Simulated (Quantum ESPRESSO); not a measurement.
# AlN (F-43m): modes at Γ and the response to a field, part 2 of 4

Aim: the zone-centre modes of AlN (F-43m).

Quantum ESPRESSO 7.5; DFT LDA, scalar-relativistic, plane waves, PseudoDojo norm-conserving pseudopotentials.

So far. Step 2 (A probe with smearing): A gap of 3.3 eV opens on this mesh, so the crystal is taken as an insulator; the start stands at -4.8 GPa. Step 4 (Self-consistent run for the response): The cell stands at 0.017 GPa, close enough for phonons.

## (5) Zone-centre response

At q = 0 one unit cell holds all displacements; symmetry groups them into irreducible representations that are solved one by one. The response to a field gives ε∞ and the Born charges, which polar modes need.

Input file ph.in:

```
phonons
&INPUTPH
  prefix = 'x'
  outdir = './tmp'
  fildyn = 'g.dyn'
  tr2_ph = 1.0d-18
  epsil  = .true.
/
0.000000000000 0.000000000000 0.000000000000
```

On the command line:

```console
> OMP_NUM_THREADS=1 mpirun -n 4 ph.x -nk 4 -in ph.in > ph.out
```

The program printed:

```text
[banners, grids, parts of the stress and lines that vanish by symmetry left out]
[banner, memory and clock lines left out]
Program PHONON v.7.5

     ./tmp/x.save/

     IMPORTANT: XC functional enforced from input :
     Exchange-correlation= PW
                           (   1   4   0   0   0   0   0)
     Any further DFT definition will be discarded
     Please, verify this is what you really want

     G-vector sticks info

     Reading collected, re-writing distributed wavefunctions in ./tmp/

     Number and degeneracy of irreps per q-point
       N         xq(1)         xq(2)         xq(3)   N irreps
       1   0.000000000   0.000000000   0.000000000       2
        3   3

     Calculation of q =    0.0000000   0.0000000   0.0000000

     phonons

     bravais-lattice index     =            0
     lattice parameter (alat)  =       5.7899  a.u.
     unit-cell volume          =     137.2466 (a.u.)^3
     number of atoms/cell      =            2
     number of atomic types    =            2
     kinetic-energy cut-off    =      92.0000  Ry
     charge density cut-off    =     368.0000  Ry
     convergence threshold     =      1.0E-18
     beta                      =       0.7000
     number of iterations used =            4
     Exchange-correlation= PW
                           (   1   4   0   0   0   0   0)

     celldm(1)=    5.78991  celldm(2)=    0.00000  celldm(3)=    0.00000
     celldm(4)=    0.00000  celldm(5)=    0.00000  celldm(6)=    0.00000

     crystal axes: (cart. coord. in units of alat)
               a(1) = ( -0.7071  0.0000  0.7071 )
               a(2) = (  0.0000  0.7071  0.7071 )
               a(3) = ( -0.7071  0.7071  0.0000 )

     reciprocal axes: (cart. coord. in units 2 pi/alat)
               b(1) = ( -0.7071 -0.7071  0.7071 )
               b(2) = (  0.7071  0.7071  0.7071 )
               b(3) = ( -0.7071  0.7071 -0.7071 )

     Atoms inside the unit cell:

     Cartesian axes

     site n.  atom      mass           positions (alat units)
        1  Al     26.9815   tau(    1) = (    0.00000    0.00000    0.00000  )
        2  N      14.0070   tau(    2) = (   -1.06066    1.06066    1.06066  )

     Computing dynamical matrix for
                    q = (   0.0000000   0.0000000   0.0000000 )

     25 Sym.Ops. (with q -> -q+G )

     G cutoff =  312.4873  (  16361 G-vectors)     FFT grid: ( 36, 36, 36)
     number of k points=    29
                       cart. coord. in units 2pi/alat
        k(    1) = (   0.0000000   0.0000000   0.0000000), wk =   0.0039062
        k(    2) = (  -0.0883883   0.0883883  -0.0883883), wk =   0.0312500
        k(    3) = (  -0.1767767   0.1767767  -0.1767767), wk =   0.0312500
        [... further k-points left out ...]

     PseudoPot. # 1 for Al read from file:
     ./pseudo/Al.upf
     Pseudo is Norm-conserving + core correction, Zval =  3.0
     Using radial grid of 1854 points,  6 beta functions with:
                l(1) =   0
                l(2) =   0
                l(3) =   1
                l(4) =   1
                l(5) =   2
                l(6) =   2

     PseudoPot. # 2 for N  read from file:
     ./pseudo/N.upf
     Pseudo is Norm-conserving + core correction, Zval =  5.0
     Using radial grid of 1058 points,  4 beta functions with:
                l(1) =   0
                l(2) =   0
                l(3) =   1
                l(4) =   1

     Mode symmetry, T_d (-43m)  point group:

     Electric field:
     Dielectric constant
     Born effective charges as d Force / d E

     Atomic displacements:
     There are    2 irreducible representations

     Representation     1      3 modes -  To be done

     Representation     2      3 modes -  To be done

     Alpha used in Ewald sum =   2.8000

     Electric Fields Calculation

      iter #   1   av.it.:   7.0
      thresh= 1.000E-02 alpha_mix =  0.700 |ddv_scf|^2 =  5.069E-08

      iter #   2   av.it.:  11.9
      thresh= 2.251E-05 alpha_mix =  0.700 |ddv_scf|^2 =  4.247E-10

      iter #   3   av.it.:  12.3
      thresh= 2.061E-06 alpha_mix =  0.700 |ddv_scf|^2 =  3.178E-11

      iter #   4   av.it.:  12.4
      thresh= 5.637E-07 alpha_mix =  0.700 |ddv_scf|^2 =  2.981E-13

      iter #   5   av.it.:  11.4
      thresh= 5.459E-08 alpha_mix =  0.700 |ddv_scf|^2 =  5.110E-16

      iter #   6   av.it.:  12.2
      thresh= 2.261E-09 alpha_mix =  0.700 |ddv_scf|^2 =  3.791E-18

      iter #   7   av.it.:  12.4
      thresh= 1.947E-10 alpha_mix =  0.700 |ddv_scf|^2 =  3.991E-20

     End of electric fields calculation

          Dielectric constant in cartesian axis

          (       4.500016618      -0.000000000      -0.000000000 )
          (      -0.000000000       4.500016618       0.000000000 )
          (       0.000000000       0.000000000       4.500016618 )

          Effective charges (d Force / dE) in cartesian axis without acoustic sum rule applied (asr)

           atom    1  Al    Mean Z*:        2.52837
      Ex  (        2.52837        0.00000        0.00000 )
      Ey  (        0.00000        2.52837       -0.00000 )
      Ez  (        0.00000       -0.00000        2.52837 )
           atom    2  N     Mean Z*:       -2.53148
      Ex  (       -2.53148       -0.00000        0.00000 )
      Ey  (       -0.00000       -2.53148        0.00000 )
      Ez  (       -0.00000       -0.00000       -2.53148 )

          Effective charges Sum: Mean:       -0.00311
             -0.00311       -0.00000       -0.00000
             -0.00000       -0.00311       -0.00000
              0.00000        0.00000       -0.00311

          Effective charges (d Force / dE) in cartesian axis with asr applied:
           atom    1  Al    Mean Z*:        2.52993
      E*x (        2.52993        0.00000       -0.00000 )
      E*y (        0.00000        2.52993       -0.00000 )
      E*z (        0.00000        0.00000        2.52993 )
           atom    2  N     Mean Z*:       -2.52993
      E*x (       -2.52993       -0.00000        0.00000 )
      E*y (       -0.00000       -2.52993        0.00000 )
      E*z (       -0.00000       -0.00000       -2.52993 )

     Representation #   1 modes #   1   2   3

     Self-consistent Calculation

      iter #   1   av.it.:   7.9
      thresh= 1.000E-02 alpha_mix =  0.700 |ddv_scf|^2 =  5.680E-07

      iter #   2   av.it.:  12.5
      thresh= 7.537E-05 alpha_mix =  0.700 |ddv_scf|^2 =  5.317E-09

      iter #   3   av.it.:  12.4
      thresh= 7.292E-06 alpha_mix =  0.700 |ddv_scf|^2 =  8.195E-11

      iter #   4   av.it.:  12.6
      thresh= 9.053E-07 alpha_mix =  0.700 |ddv_scf|^2 =  7.458E-13

      iter #   5   av.it.:  12.3
      thresh= 8.636E-08 alpha_mix =  0.700 |ddv_scf|^2 =  1.874E-15

      iter #   6   av.it.:  12.2
      thresh= 4.329E-09 alpha_mix =  0.700 |ddv_scf|^2 =  1.884E-17

      iter #   7   av.it.:  12.4
      thresh= 4.340E-10 alpha_mix =  0.700 |ddv_scf|^2 =  2.089E-19

     End of self-consistent calculation

     Convergence has been achieved

     Representation #   2 modes #   4   5   6

     Self-consistent Calculation

      iter #   1   av.it.:   5.8
      thresh= 1.000E-02 alpha_mix =  0.700 |ddv_scf|^2 =  3.424E-09

      iter #   2   av.it.:  12.6
      thresh= 5.851E-06 alpha_mix =  0.700 |ddv_scf|^2 =  2.205E-10

      iter #   3   av.it.:  12.3
      thresh= 1.485E-06 alpha_mix =  0.700 |ddv_scf|^2 =  3.903E-12

      iter #   4   av.it.:  12.4
      thresh= 1.976E-07 alpha_mix =  0.700 |ddv_scf|^2 =  3.258E-14

      iter #   5   av.it.:  12.9
      thresh= 1.805E-08 alpha_mix =  0.700 |ddv_scf|^2 =  1.384E-16

      iter #   6   av.it.:  12.8
      thresh= 1.177E-09 alpha_mix =  0.700 |ddv_scf|^2 =  5.368E-18

      iter #   7   av.it.:  12.6
      thresh= 2.317E-10 alpha_mix =  0.700 |ddv_scf|^2 =  1.751E-20

     End of self-consistent calculation

     Convergence has been achieved

     Number of q in the star =    1
     List of q in the star:
          1   0.000000000   0.000000000   0.000000000

          Dielectric constant in cartesian axis

          (       4.500016618      -0.000000000      -0.000000000 )
          (      -0.000000000       4.500016618       0.000000000 )
          (       0.000000000       0.000000000       4.500016618 )

          Effective charges (d Force / dE) in cartesian axis without acoustic sum rule applied (asr)

           atom    1  Al    Mean Z*:        2.52837
      Ex  (        2.52837        0.00000        0.00000 )
      Ey  (        0.00000        2.52837       -0.00000 )
      Ez  (        0.00000       -0.00000        2.52837 )
           atom    2  N     Mean Z*:       -2.53148
      Ex  (       -2.53148       -0.00000        0.00000 )
      Ey  (       -0.00000       -2.53148        0.00000 )
      Ez  (       -0.00000       -0.00000       -2.53148 )

          Effective charges Sum: Mean:       -0.00311
             -0.00311       -0.00000       -0.00000
             -0.00000       -0.00311       -0.00000
              0.00000        0.00000       -0.00311

          Effective charges (d Force / dE) in cartesian axis with asr applied:
           atom    1  Al    Mean Z*:        2.52993
      E*x (        2.52993        0.00000       -0.00000 )
      E*y (        0.00000        2.52993       -0.00000 )
      E*z (        0.00000        0.00000        2.52993 )
           atom    2  N     Mean Z*:       -2.52993
      E*x (       -2.52993       -0.00000        0.00000 )
      E*y (       -0.00000       -2.52993        0.00000 )
      E*z (       -0.00000       -0.00000       -2.52993 )

     Diagonalizing the dynamical matrix

     q = (    0.000000000   0.000000000   0.000000000 )

 **************************************************************************
     freq (    1) =       0.028355 [THz] =       0.945831 [cm-1]
     freq (    2) =       0.028355 [THz] =       0.945831 [cm-1]
     freq (    3) =       0.028355 [THz] =       0.945831 [cm-1]
     freq (    4) =      20.070952 [THz] =     669.494907 [cm-1]
     freq (    5) =      20.070952 [THz] =     669.494907 [cm-1]
     freq (    6) =      20.070952 [THz] =     669.494907 [cm-1]
 **************************************************************************

     Mode symmetry, T_d (-43m)  point group:

     freq (   1-   3) =          0.9  [cm-1]   --> T_2  G_15 P_4   I+R
     freq (   4-   6) =        669.5  [cm-1]   --> T_2  G_15 P_4   I+R
```

Wall time 31 s (4 MPI ranks of Arm Neoverse V1, shared host); 2.1 min of CPU time.

Read from the output:

| Item | Value |
| --- | --- |
| miss of the charge sum rule | 0.003110 e |
| largest acoustic frequency at the zone centre before the sum rule | 0.95 cm⁻¹ |
| highest optical zone-centre mode (no LO-TO term) | 669.5 cm⁻¹ |
| lowest optical zone-centre mode | 669.5 cm⁻¹ |
| mean high-frequency dielectric constant | 4.5 |
| largest Born charge in size (third of the trace) | 2.531 e |

Born charge (rows field, columns displacement), before the sum rule (e), principal values of the symmetric part by kind of site:

```tsv
atom	atoms with these values	low	middle	high	mean
Al1	1	2.53	2.53	2.53	2.53
N2	1	-2.53	-2.53	-2.53	-2.53
```

In full for Al1:

```
2.53 0.00 0.00
0.00 2.53 0.00
0.00 0.00 2.53
```

High-frequency dielectric tensor:

```
4.50 0.00 0.00
0.00 4.50 0.00
0.00 0.00 4.50
```

The acoustic modes at Γ come out as far as 0.9 cm⁻¹ from zero, where they should vanish, a small numerical error; the Born charges miss their sum rule by 0.0031 e, which is good.

## (6) Zone-centre analysis

A rigid shift of the crystal must cost nothing, but grids and finite bases break this; the acoustic sum rule is imposed before the matrix is diagonalised again. With Born charges the intensities follow, and the static dielectric tensor.

Input file dynmat.in:

```
&INPUT
  fildyn = 'g.dyn'
  asr    = 'simple'
  fileig = 'dynmat.eig'
  lperm  = .true.
/
```

On the command line:

```console
> dynmat.x -in dynmat.in > dynmat.out
```

The program printed:

```text
[banner, memory and clock lines left out]
Program DYNMAT v.7.5

     Reading Dynamical Matrix from file g.dyn
     ...Force constants read
     ...epsilon and Z* read
     A direction for q was not specified:TO-LO splitting will be absent

     Polarizability (A^3 units)
     multiply by 0.461537 for Clausius-Mossotti correction
         5.664546   -0.000000    0.000000
        -0.000000    5.664546    0.000000
        -0.000000    0.000000    5.664546

     IR activities are in (D/A)^2/amu units

# mode   [cm-1]    [THz]      IR
    1      0.00    0.0000    0.0000
    2      0.00    0.0000    0.0000
    3      0.00    0.0000    0.0000
    4    669.49   20.0709   16.0153
    5    669.49   20.0709   16.0153
    6    669.49   20.0709   16.0153

Electronic dielectric permittivity tensor (relative, adimensional)
         4.500017   -0.000000    0.000000
        -0.000000    4.500017    0.000000
        -0.000000    0.000000    4.500017

 ... with zone-center polar mode contributions
         8.247081    0.000000    0.000000
         0.000000    8.247081    0.000000
         0.000000    0.000000    8.247081
```

Elapsed: 0.45 s, on 1 thread.

This step gave:

| Property | Result |
| --- | --- |
| mean static dielectric constant | 8.247 |

Unit eigenvectors of the mass-weighted matrix after the sum rule; no LO-TO term. Modes at Γ, with each element's share of the kinetic energy:

```tsv
mode	frequency (cm⁻¹)	symmetry	Al %	N %
1	0.0	acoustic	66	34
2	0.0	acoustic	66	34
3	0.0	acoustic	66	34
4	669.5	T2	34	66
5	669.5	T2	34	66
6	669.5	T2	34	66
```

Displacements in mode 6 (669.5 cm⁻¹), the largest set to 1:
```
Al1  0.00 -0.52  0.00
N2   0.00  1.00  0.00
```

Degenerate modes summed, no LO-TO term. Lines of the infrared spectrum (strongest = 100):

```tsv
position (cm⁻¹)	lines merged	label	IR intensity, relative
669	3	T2	100
```

Static dielectric tensor (ions relaxed, fixed cell):

```
8.25 0.00 0.00
0.00 8.25 0.00
0.00 0.00 8.25
```

The rule moves no optical mode by more than 0.1 cm⁻¹.

## (7) Modes along a direction of q (1 0 0)

A longitudinal polar mode sets up a macroscopic field that stiffens it; the term hangs on the direction from which q goes to zero.

Input file dynmat.in:

```
&INPUT
  fildyn = 'g.dyn'
  asr    = 'simple'
  fileig = 'dynmat.eig'
  q(1)   = 1.0
  q(2)   = 0.0
  q(3)   = 0.0
/
```

On the command line:

```console
> dynmat.x -in dynmat.in > dynmat.out
```

The program printed:

```text
[banner, memory and clock lines left out]
Program DYNMAT v.7.5

     Reading Dynamical Matrix from file g.dyn
     ...Force constants read
     ...epsilon and Z* read

     Polarizability (A^3 units)
     multiply by 0.461537 for Clausius-Mossotti correction
         5.664546   -0.000000    0.000000
        -0.000000    5.664546    0.000000
        -0.000000    0.000000    5.664546

     IR activities are in (D/A)^2/amu units

# mode   [cm-1]    [THz]      IR
    1     -0.00   -0.0000    0.0000
    2      0.00    0.0000    0.0000
    3      0.00    0.0000    0.0000
    4    669.49   20.0709   16.0153
    5    669.49   20.0709   16.0153
    6    906.34   27.1713   16.0153
```

Elapsed: 0.45 s, on 1 thread.

This step gave:

```
highest mode moved by the LO-TO term : 906.3 cm⁻¹
```

Zone-centre frequencies as printed; negative means imaginary. Modes:

```tsv
mode	frequency (cm⁻¹)
1	0
2	0
3	0
4	669.5
5	669.5
6	906.3
```

The field moves one mode, from 670 to 906 cm⁻¹; the others stay.

## (8) Ground state, volume × 0.94

Bonds stiffen under compression, so frequencies follow the volume; the atoms are not relaxed anew.

Input file scf.in:

```
&CONTROL
  calculation = 'scf'
  prefix      = 'x'
  outdir      = './tmp'
  pseudo_dir  = './pseudo'
  tprnfor     = .true.
  tstress     = .true.
/
&SYSTEM
  ibrav       = 0
  nat         = 2
  ntyp        = 2
  ecutwfc     = 92.0
  occupations = 'fixed'
  nbnd        = 6
/
&ELECTRONS
  conv_thr         = 1.0d-12
  mixing_beta      = 0.7
  electron_maxstep = 100
/
ATOMIC_SPECIES
 Al     26.9815  Al.upf
 N      14.0070  N.upf
CELL_PARAMETERS angstrom
    -2.122271297    0.000000000    2.122271297
     0.000000000    2.122271297    2.122271297
    -2.122271297    2.122271297    0.000000000
ATOMIC_POSITIONS crystal
 Al     0.000000000   0.000000000   0.000000000
 N      0.750000000   0.750000000   0.750000000
K_POINTS automatic
 8 8 8 0 0 0
```

On the command line:

```console
> OMP_NUM_THREADS=1 mpirun -n 4 pw.x -nk 4 -in scf.in > scf.out
```

The program printed:

```text
[banners, grids, parts of the stress and lines that vanish by symmetry left out]
[banner, memory and clock lines left out]
Program PWSCF v.7.5

[...]
kinetic-energy cutoff     =      92.0000  Ry
     charge density cutoff     =     368.0000  Ry
     scf convergence threshold =      1.0E-12
[...]
Exchange-correlation= SLA  PW   NOGX NOGC
                           (   1   4   0   0   0   0   0)
[...]
24 Sym. Ops. (no inversion) found
[...]
number of k points=    29
[...]
End of self-consistent calculation
[...]
highest occupied, lowest unoccupied level (ev):     7.5656   10.8640
!    total energy              =     -25.68029549 Ry
[...]
convergence has been achieved in  19 iterations
[...]
atom    1 type  1   force =     0.00000000   -0.00000000    0.00000000
     atom    2 type  2   force =    -0.00000000    0.00000000   -0.00000000
     Total force =     0.000000     Total SCF correction =     0.000000
[...]
total   stress  (Ry/bohr**3)                   (kbar)     P=      146.63
[...]
XML data file, charge density, pseudopotentials, collected wavefunctions
```

It took 4.2 s on 4 MPI ranks.

Read from the output:

```yaml
volume_per_atom: 9.559 Å³
pressure: 14.66 GPa
gap_on_the_k_mesh: 3.298 eV
```

[end of part 2 of 4]

[Host names and launcher messages were left out of these logs when they were recorded.]

[Logs are printed without paths, hosts, clocks, repeated set-up lines and the standing remarks that a program may print on its own settings, such as how far it seeks lower states.]

[Hosts, paths, dates, database ids (printed as entryN), source tags and the programs' standing remarks are cut or masked in the printed files.]
